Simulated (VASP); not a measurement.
# Tc: energy along a vibration (SMASS = -2)

Tc, P4/nmm (no. 129), 2 atoms in the cell. PBE, energy along a line of displacements; PAW potentials Tc_pv (PBE set).

Space group without the displacement: Fm-3m (no. 225); Mode: longitudinal mode at X; Step along the mode (Å): 0.01.

## Input

INCAR:
```
ALGO = Normal
EDIFF = 1E-7
ENCUT = 400
GGA = PE
IBRION = 0
ISMEAR = 1
ISYM = 0
IWAVPR = 11
KPAR = 2
LASPH = True
LCHARG = False
LREAL = False
LWAVE = False
NELMIN = 4
NSW = 9
POTIM = 1
PREC = Accurate
SIGMA = 0.15
SMASS = -2
```

KPOINTS:
```
Automatic mesh
0
Gamma
  14 14 10
  0 0 0
```

POSCAR:
```
Tc
1.0
    1.9500000000      1.9500000000      0.0000000000
   -1.9500000000      1.9500000000      0.0000000000
    0.0000000000      0.0000000000      3.9000000000
Tc
2
Direct
    0.0000000000      0.0000000000     -0.0051282051
    0.5000000000      0.5000000000      0.5051282051

    0.0000000000   0.0000000000   0.0050000000
    0.0000000000   0.0000000000  -0.0050000000
```

Commands:
```
cat potpaw_PBE.64/Tc_pv/POTCAR > POTCAR
mpirun -np 2 vasp_std > vasp.out
```

## Result

- Harmonic frequency (THz, negative if unstable): 4.87
- Force constant (eV/Å²): 4.74
- Cubic term (eV/Å³): 0.0
- Quartic term (eV/Å⁴): -2

Energy along the mode:

| Displacement (Å) | Energy (meV) |
|---|---|
| -0.040 | 3.789 |
| -0.030 | 2.133 |
| -0.020 | 0.947 |
| -0.010 | 0.237 |
| 0.000 | 0.000 |
| 0.010 | 0.237 |
| 0.020 | 0.947 |
| 0.030 | 2.133 |
| 0.040 | 3.789 |

OSZICAR:
```
N       E                     dE             d eps       ncg     rms          rms(c)
DAV:   1     0.257507495166E+03    0.25751E+03   -0.14413E+04 36624   0.127E+03
DAV:   2    -0.156138908050E+02   -0.27312E+03   -0.27020E+03 37480   0.403E+02
DAV:   3    -0.219998648698E+02   -0.63860E+01   -0.62073E+01 39716   0.705E+01
DAV:   4    -0.220660033981E+02   -0.66139E-01   -0.65804E-01 37145   0.677E+00
DAV:   5    -0.220666319714E+02   -0.62857E-03   -0.62845E-03 37655   0.632E-01    0.222E+01
DAV:   6    -0.207036520903E+02    0.13630E+01   -0.33895E+00 36470   0.181E+01    0.644E+00
DAV:   7    -0.205575462618E+02    0.14611E+00   -0.55327E-01 38433   0.658E+00    0.857E-01
DAV:   8    -0.205473205377E+02    0.10226E-01   -0.89935E-03 34357   0.101E+00    0.137E-01
DAV:   9    -0.205474069413E+02   -0.86404E-04   -0.37694E-04 39211   0.171E-01    0.320E-02
DAV:  10    -0.205474014258E+02    0.55156E-05   -0.88529E-05 36479   0.928E-02    0.171E-02
DAV:  11    -0.205474023675E+02   -0.94176E-06   -0.85527E-06 35478   0.287E-02    0.759E-03
DAV:  12    -0.205474002953E+02    0.20723E-05   -0.93960E-07 33964   0.121E-02    0.138E-03
[... left out ...]
DAV:   1    -0.205459942039E+02    0.30619E-02   -0.53765E-01 42496   0.114E+01    0.583E-02
DAV:   2    -0.205474720608E+02   -0.14779E-02   -0.14989E-02 33479   0.120E+00    0.564E-02
DAV:   3    -0.205474570101E+02    0.15051E-04   -0.10822E-04 39069   0.923E-02    0.496E-02
DAV:   4    -0.205474002533E+02    0.56757E-04   -0.24304E-04 33628   0.970E-02    0.566E-03
DAV:   5    -0.205474004475E+02   -0.19424E-06   -0.35265E-06 39502   0.189E-02    0.485E-03
DAV:   6    -0.205474001603E+02    0.28723E-06   -0.15330E-06 35188   0.109E-02    0.384E-03
DAV:   7    -0.205473999479E+02    0.21238E-06   -0.83158E-07 34192   0.804E-03    0.147E-03
DAV:   8    -0.205473999208E+02    0.27111E-07   -0.90430E-08 17058   0.299E-03
      9 T=  1983. E= -.20291128E+02 F= -.20547400E+02 E0= -.20547385E+02  EK= 0.25627E+00 SP= 0.00E+00 SK= 0.00E+00
```

VASP 6.6.1 took 646 s on 2 cores (Intel Xeon Platinum 8259CL @ 2.50GHz (Skylake/Cascade Lake)), a shared host.
